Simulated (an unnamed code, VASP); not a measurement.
## SiC: VASP beside the unnamed code

Aim: how closely do two programs agree when they are given the same cell, functional and k mesh? The cell is generated by rule, not measured, and may not be a known phase. The cell is taken from a series of VASP runs on this material, whose earlier steps may have relaxed, scaled or displaced it; both programs get it as it stands.

Calculated with the unnamed code; plane waves, with VASP 6.6.1 beside it; single point at PBE and band structure at PBE.

## 1. The starting structure

The structure is orthorhombic, space group Imm2 (No. 44). The conventional cell has a = 3.087 Å, b = 3.128 Å, c = 4.423 Å, α = 90.00°, β = 90.00°, γ = 90.00°. Si has 4 C at 1.90 to 1.91 Å nearest. C has 4 Si at 1.90 to 1.91 Å nearest. Farther neighbours are not listed.

As a file:

```xyz
4
Lattice="3.1277 0.0000 0.0000 0.0000 4.4232 0.0000 0.0000 0.0000 3.0872" Properties=species:S:1:pos:R:3 pbc="T T T"
Si    0.0000    0.0025    0.0000
Si    1.5639    2.2141    1.5436
C     0.0000    3.3149    1.5436
C     1.5639    1.1033    0.0000
```

## 2. VASP: single point, PBE

A single point gives forces, pressure and levels at one fixed geometry, so differences don't come from the geometry; what else differs is listed under the comparison.

Lines of VASP's logs that name or quote its potential files are left out.

The input, INCAR:

```
SYSTEM = SiC
PREC = Normal
ENCUT = 440
EDIFF = 1E-06
NELM = 120
ISMEAR = 0
SIGMA = 0.03
LREAL = .FALSE.
ALGO = Normal
GGA = PE
NBANDS = 14
LORBIT = 11
LWAVE = .FALSE.
LCHARG = .FALSE.
KPAR = 4
```

The input, POSCAR:

```
SiC
1.0
    3.1277052168      0.0000000000      0.0000000000
    0.0000000000      4.4232431367      0.0000000000
    0.0000000000      0.0000000000      3.0872337306
Si C
2 2
Direct
    0.0000000000      0.0005682569      0.0000000000
    0.5000000000      0.5005682569      0.5000000000
    0.0000000000      0.7494317431      0.5000000000
    0.5000000000      0.2494317431      0.0000000000
```

The input, KPOINTS:

```
Automatic mesh
0
Gamma
14 10 14
0 0 0
```

Potentials, in the order of the species: Si and C (PBE family, release 64).

Run with:

```bash
mpirun -np 4 vasp_std
```

Numbers of over 12 decimals in the logs are rounded to 6 here.

The program printed:

```text
[banner, memory and clock lines left out]
running    4 mpi-ranks, on    1 nodes
 distrk:  each k-point on    1 cores,    4 groups
 distr:  one band on    1 cores,    1 groups

 POSCAR found type information on POSCAR SiC
 POSCAR found :  2 types and       4 ions
 LDA part: xc-table for (Slater+PW92), standard interpolation
 POSCAR, INCAR and KPOINTS ok, starting setup
 FFT: planning ... GRIDC
 FFT: planning ... GRID_SOFT
 FFT: planning ... GRID
 WAVECAR not read
 entering main loop
       N       E                     dE             d eps       ncg     rms          rms(c)
DAV:   1     0.232230242803E+02    0.23223E+02   -0.64533E+03 10760   0.862E+02
DAV:   2    -0.310511443759E+02   -0.54274E+02   -0.49682E+02 14944   0.158E+02
DAV:   3    -0.336195134449E+02   -0.25684E+01   -0.25568E+01 14652   0.328E+01
DAV:   4    -0.336437981857E+02   -0.24285E-01   -0.24279E-01 12240   0.380E+00
DAV:   5    -0.336441418273E+02   -0.34364E-03   -0.34359E-03 14652   0.419E-01    0.120E+01
DAV:   6    -0.301882099207E+02    0.34559E+01   -0.85531E+00 13782   0.175E+01    0.538E+00
DAV:   7    -0.301300378821E+02    0.58172E-01   -0.96704E-01 13926   0.596E+00    0.243E+00
DAV:   8    -0.301148016365E+02    0.15236E-01   -0.48729E-02 12528   0.148E+00    0.545E-01
DAV:   9    -0.301135055621E+02    0.12961E-02   -0.74218E-03 14016   0.591E-01    0.130E-01
DAV:  10    -0.301137580800E+02   -0.25252E-03   -0.85515E-04 13632   0.189E-01    0.589E-02
DAV:  11    -0.301137774277E+02   -0.19348E-04   -0.11239E-04 13638   0.776E-02    0.143E-02
DAV:  12    -0.301137787162E+02   -0.12885E-05   -0.53368E-06 12852   0.166E-02    0.406E-03
DAV:  13    -0.301137791172E+02   -0.40099E-06   -0.20635E-07  8298   0.342E-03
   1 F= -.30113779E+02 E0= -.30113779E+02  d E =-.286277E-11
```

OUTCAR, selected parts (step 2):

```text
ion  position               nearest neighbor table
   1  0.000  0.001  0.000-   3 1.90   3 1.90   4 1.91   4 1.91   2 3.12   2 3.12   2 3.12   2 3.12
                             2 3.12   2 3.12   2 3.12   2 3.12
   2  0.500  0.501  0.500-   4 1.90   4 1.90   3 1.91   3 1.91   1 3.12   1 3.12   1 3.12   1 3.12
                             1 3.12   1 3.12   1 3.12   1 3.12
   3  0.000  0.749  0.500-   1 1.90   1 1.90   2 1.91   2 1.91
   4  0.500  0.249  0.000-   2 1.90   2 1.90   1 1.91   1 1.91

  LATTYP: Found a simple orthorhombic cell.
 ALAT       =     3.0872337306
 B/A-ratio  =     1.0131093042
 C/A-ratio  =     1.4327529182

 Subroutine GETGRP returns: Found  4 space group operations
 (whereof  4 operations were pure point group operations)

The static configuration has the point symmetry C_2v.

 Found    384 irreducible k-points:

   k-points           NKPTS =    384   k-points in BZ     NKDIM =    384   number of bands    NBANDS=     14

   dimension x,y,z NGX =    16 NGY =   24 NGZ =   16
   dimension x,y,z NGXF=    32 NGYF=   48 NGZF=   32

   ENCUT  =  440.0 eV  32.34 Ry    5.69 a.u.   5.35  7.57  5.28*2*pi/ulx,y,z

   NELECT =      16.0000    total number of electrons

 k-points in reciprocal lattice and weights: Automatic mesh
   0.00000000  0.00000000  0.00000000       0.001
   0.07142857  0.00000000  0.00000000       0.001
   0.14285714  0.00000000  0.00000000       0.001
   0.21428571  0.00000000  0.00000000       0.001
   0.28571429  0.00000000  0.00000000       0.001
   0.35714286  0.00000000  0.00000000       0.001
   0.42857143  0.00000000  0.00000000       0.001
   0.50000000  0.00000000  0.00000000       0.001
   0.00000000  0.10000000  0.00000000       0.001
[...]
0.42857143  0.50000000  0.50000000       0.001
   0.50000000  0.50000000  0.50000000       0.001

 average (electrostatic) potential at core
       1 -80.8050       2 -80.8050       3 -45.2352       4 -45.2352

 E-fermi :   7.9504

 k-point     1 :       0.0000    0.0000    0.0000
  band No.  band energies     occupation
    ...
      4       4.5677      2.00000
      5       4.7900      2.00000
      6       7.7121      2.00000
      7       7.7261      2.00000
      8       7.8334      2.00000
      9       9.1726      0.00000
     10      12.0550      0.00000
     11      13.5880      0.00000
     12      14.7080      0.00000
     13      14.8939      0.00000
    ...

 k-point     2 :       0.0714    0.0000    0.0000
  band No.  band energies     occupation
    ...
      4       4.1832      2.00000
      5       4.8379      2.00000
      6       7.3798      2.00000
      7       7.5898      2.00000
      8       7.8264      2.00000
      9       9.4941      0.00000
     10      12.3380      0.00000
     11      13.8179      0.00000
     12      14.6905      0.00000
     13      15.0197      0.00000
    ...

 k-point     3 :       0.1429    0.0000    0.0000
  band No.  band energies     occupation
    ...
      4       3.3676      2.00000
      5       4.9797      2.00000
      6       6.5670      2.00000
      7       7.1945      2.00000
      8       7.7984      2.00000
      9      10.1119      0.00000
     10      13.2074      0.00000
     11      14.2285      0.00000
     12      14.6869      0.00000
     13      15.1362      0.00000
    ...

  Total       -1.6512173     -1.3002966     -0.0252325      0.0000000      0.0000000      0.0000000
  in kB      -61.9410657    -48.7771992     -0.9465313      0.0000000      0.0000000      0.0000000
  external PRESSURE =     -37.2215987 kB  Pullay stress =       0.0000000 kB

  energy-cutoff  :      440.00
  volume of cell :       42.71
      direct lattice vectors                 reciprocal lattice vectors
     3.127705217  0.000000000  0.000000000     0.319723225  0.000000000  0.000000000
     0.000000000  4.423243137  0.000000000     0.000000000  0.226078461  0.000000000
     0.000000000  0.000000000  3.087233731     0.000000000  0.000000000  0.323914574

 POSITION                                       TOTAL-FORCE (eV/Angst)
 -----------------------------------------------------------------------------------
      0.00000      0.00251      0.00000         0.000000     -0.002739      0.000000
      1.56385      2.21414      1.54362         0.000000     -0.002739      0.000000
      0.00000      3.31492      1.54362         0.000000      0.002739      0.000000
      1.56385      1.10330      0.00000        -0.000000      0.002739      0.000000
 -----------------------------------------------------------------------------------
    total drift:                                0.000000     -0.000160     -0.000000

  FREE ENERGIE OF THE ION-ELECTRON SYSTEM (eV)
  ---------------------------------------------------
  free  energy   TOTEN  =       -30.1137791172 eV

  energy  without entropy=      -30.1137791172  energy(sigma->0) =      -30.11377912

 total charge
# of ion       s       p       d       tot
------------------------------------------
    1        0.705   0.948   0.000   1.654
    2        0.705   0.948   0.000   1.654
    3        0.836   1.680   0.000   2.517
    4        0.836   1.680   0.000   2.517
--------------------------------------------------
tot          3.083   5.257   0.000   8.340

[... 3 further parts left out ...]
```

The run ends at a pressure of -3.72 GPa, with forces up to 0.0027 eV/Å.

## 3. The unnamed code: single point, PBE

The unnamed code runs on its default PAW (the set named soft_2) files.

The same cell, functional, mesh and smearing now go to the unnamed code, which takes its cutoff from its data sets.

The input, input.yaml:

```yaml
crystal:
  lattice:
    - [3.1277052168, 0.0, 0.0]
    - [0.0, 4.4232431367, 0.0]
    - [0.0, 0.0, 3.0872337306]
  atoms:
    - { symbol: Si, position: [0.0, 0.0005682569, 0.0] }
    - { symbol: Si, position: [0.5, 0.5005682569, 0.5] }
    - { symbol: C, position: [0.0, 0.7494317431, 0.5] }
    - { symbol: C, position: [0.5, 0.2494317431, 0.0] }
hamiltonian:
  xc: pbe
  pseudopotentials: { kind: paw }
kpoints:
  mp_grid: { grid: [14, 10, 14] }
scf:
  occupations: { method: gaussian, width: 0.03 }
  n_extra_bands: 5
output:
  forces: true
  stress: true
  eigenvalues: true
  write_density: true
  write_potential: true
  elf: true
  volumetric_format: npy
```

Run with:

```bash
dft run input.yaml --threads 8 --pin off --max-ram 18432MiB --backend cpu --events-out ev --progress --plain --runs-dir out
```

The program printed:

```text
scf.n_extra_bands = 5 over 8 filled bands (N_el = 16.0): the run solves 13 bands
Engine: dft, aarch64-unknown-linux-gnu
Pseudopotentials: kind: paw
Pseudopotential: Si, paw, valence charge 4, recommended cutoff 420 eV (normal), Si.paw
Pseudopotential: C, paw, valence charge 4, recommended cutoff 420 eV (normal), C.paw
Functional definition: PBE
  parameter kappa = 0.804
  parameter beta = 0.066725
  exchange = pbe_x(kappa = kappa, mu = beta*pi^2/3)
  correlation = pbe_c(beta = beta)
Crystal: 4 atoms, lattice volume = 42.711 Å³
Basis set: ecut = 420 eV, 843 PW (Γ), exchange–correlation on 48×60×48 points (8 copies of the dense FFT grid, shifted against one another)
Bands: 13, of which v1, the nominal top of the filled ones, is band 8 counted from 1 (7 counted from 0)
Symmetry: 8 space group operations
Space group: Imm2 (ITA 44), of the structure as read, at distance tolerance 3.5e-5 Å
k-points: 384 of 1960 (time reversal used)
Non-local potential: Si, projectors of the file, l = 0: 2, l = 1: 2, l = 2: 2
Non-local potential: C, projectors of the file, l = 0: 2, l = 1: 2, l = 2: 1
PAW form: soft (Blöchl's): semilocal exchange-correlation on the pseudo side does not see the compensation charge
PAW one-centre angular grid: Si, 110 points (default); XC on 64 Gauss nodes
PAW one-centre angular grid: C, 110 points (default); XC on 64 Gauss nodes
Initial density: superposition of atomic densities (neutral atoms: chi_scale 0, normalization atom), corrected by the library's trained network
Initial wavefunctions: pseudopotential atomic-orbital guess
Functional: x = pbe(κ = 0.804, μ = 0.219515), c = pbe(β = 0.066725)
SCF iter   1: F=—  HF=-1774.306700 eV  |F-HF|=—  |Δ(HF+E_count)|=         —  Δρ=2.53e-3  dr2=3.00e-3  ethr=1.77e-3  ⟨swp⟩=5.8  Hψ=33188  notcnv=0
preconditioner: auto → none  [insulator: Δε(μ)=1.266 eV  Ē_g=12.312 eV  σ=0.030 eV  W_gap=1.00  n_scr=6 (ndim 8)  ℏωp=22.7 eV  f_vac=0.000  D(μ)=0.00/eV (n_scr^D=0)  ε∞_Penn≈4.4]
SCF iter   2: F=—  HF=-1774.306590 eV  |F-HF|=—  |Δ(HF+E_count)|=   1.10e-4  Δρ=9.25e-4  dr2=2.54e-4  ethr=1.88e-5  ⟨swp⟩=2.3  Hψ=11486  notcnv=0  defer=113
SCF iter   3: F=—  HF=-1774.306589 eV  |F-HF|=—  |Δ(HF+E_count)|=   8.37e-7  Δρ=3.66e-4  dr2=1.66e-5  ethr=1.59e-6  ⟨swp⟩=2.0  Hψ=7006  notcnv=0  defer=113
SCF iter   4: F=—  HF=-1774.306649 eV  |F-HF|=—  |Δ(HF+E_count)|=   6.02e-5  Δρ=4.21e-5  dr2=6.36e-7  ethr=1.04e-7  ⟨swp⟩=2.0  Hψ=7488  notcnv=0  defer=113
iter 5 did not close the SCF: its close was put off for the readings that it lacked (scf_convergence_deferred on its scf_iter line)
SCF iter   5: F=-1774.306649 eV  HF=-1774.306649 eV  |F-HF|=7.08e-9  |Δ(HF+E_count)|=   3.39e-7  Δρ=3.88e-6  dr2=3.04e-9  ethr=3.97e-9  ⟨swp⟩=2.0  Hψ=7563  notcnv=0  defer=113
SCF iter   6: F=-1774.306649 eV  HF=-1774.306649 eV  |F-HF|=1.84e-10  |Δ(HF+E_count)|=   8.07e-9  Δρ=5.49e-7  dr2=5.79e-11  ethr=1.90e-11  ⟨swp⟩=8.2  Hψ=32177  notcnv=0
SCF 1 converged in 6 iterations: F = -1774.306649 eV  dr2 = 5.79e-11
  greatest PAW one-centre occupation: 0.642 electrons in one spin orbital (limit 2), on the C atom at site 3 (counted from 0), in its partial waves of l = 0
SCF converged after 6 iterations
Free energy (F): -1774.306649 eV
Harris-Foulkes:  -1774.306649 eV  (|F-HF|=1.84e-10)
Internal energy: -1774.306649 eV  (E = F + TS)
E sigma→0 (E₀):  -1774.306649 eV
Fermi energy:    9.808547 eV
--- Per-component energies (eV) ---
  E_band       = 52.412452
  E_kinetic    = 268.066173
  E_local      = -212.662464  (includes V_loc(G=0)·N_el)
  E_nonlocal   = 102.933451
  E_hartree    = 64.738378
  E_xc         = -209.886515
  E_vxc        = -217.280604  (∫ρ·V_xc dr)
  E_paw        = -1223.887584  (= ΣΔE_a)
  E_vpaw       = -18.120869  (= ΣTr[D̂ρ^β])
  E_aug_tail   = 0.000024  (compensation charges beyond the density's cutoff)
  E_ewald      = -563.608112
  E_smearing   = -0.000000  (= −TS)
  E_closure    = 0.000000  (closes the sum)
  Σ components = -1774.306649   (vs F -1774.306649, Δ=0.00e0)
--- Forces (eV/Å), atoms counted from 1 ---
  atom   1  Si     0.00000000    -0.00269904     0.00000000
  atom   2  Si     0.00000000    -0.00269904     0.00000000
  atom   3  C      0.00000000     0.00269765    -0.00000000
  atom   4  C      0.00000000     0.00269765    -0.00000000
  max |Σ_I F_I| component: 2.77e-6 eV/Å
--- Stress (GPa, compression-positive) ---
       -5.878120       0.000000       0.000000
        0.000000      -4.553543       0.000000
        0.000000       0.000000       0.201460
  P = ⅓ Tr σ = -3.4101 GPa (-34.101 kbar)
--- Band table (eV; the first three rows and the last of 384) ---
  k-point 0: bands = [... 4 lower, 6.1193, 9.0435, 9.0565, 9.1623, 10.5048, 13.3878, 14.9019, 16.0406, ... 1 higher]
  k-point 1: bands = [... 4 lower, 5.9479, 8.8273, 8.9294, 9.0387, 10.7829, 13.7327, 15.0400, 16.0843, ... 1 higher]
  k-point 2: bands = [... 4 lower, 6.0966, 8.0054, 8.5569, 9.0166, 11.3076, 14.7296, 15.3036, 16.1622, ... 1 higher]
  k-point 383: bands = [... 4 lower, 4.2505, 4.2505, 4.5245, 4.5245, 14.1936, 14.1936, 18.1461, 18.1461, ... 1 higher]
```

Wall time 6.8 s (8 threads of Arm Neoverse N1, shared host); peak memory 0.57 GiB.

In the SCF lines HF is the Harris–Foulkes energy and dr2 the Hartree energy of the density residual, in eV; the loop may stop once dr2 is under the threshold and the program's other checks hold. Hψ counts applications of the Hamiltonian.

The run ends at a pressure of -3.41 GPa, with forces up to 0.0027 eV/Å.

## 4. Differences

Known differences besides the potentials themselves: the cutoff is 420 eV in the unnamed code and 440 eV in VASP (PREC = Normal); VASP leaves aspherical gradient terms in its spheres out (LASPH is not set), the unnamed code keeps them. Total energies have different zeros and are not compared.

Both answers:

| quantity | unnamed code | VASP | difference |
| --- | --- | --- | --- |
| pressure (GPa) | -3.41 | -3.72 | +0.31 |
| pressure without the unnamed code's Pulay correction (GPa) | -3.69 | -3.72 | +0.03 |
| gap on the k mesh (eV) | 1.293 | 1.290 | +0.003 |

A gap on the mesh is an upper bound, since the band edges may lie between its points. The unnamed code's pressure holds a Pulay correction of 0.28 GPa; VASP's holds none.

[end of part 1 of 2]

[Lines on the potential files, build, host, timing and source positions are cut from VASP's logs without a mark.]

[Logs are printed without paths, hosts, clocks, repeated set-up lines and the standing remarks that a program may print on its own settings, such as how far it seeks lower states.]

[Hosts, paths, dates, database ids (printed as entryN), source tags and the programs' standing remarks are cut or masked in the printed files.]
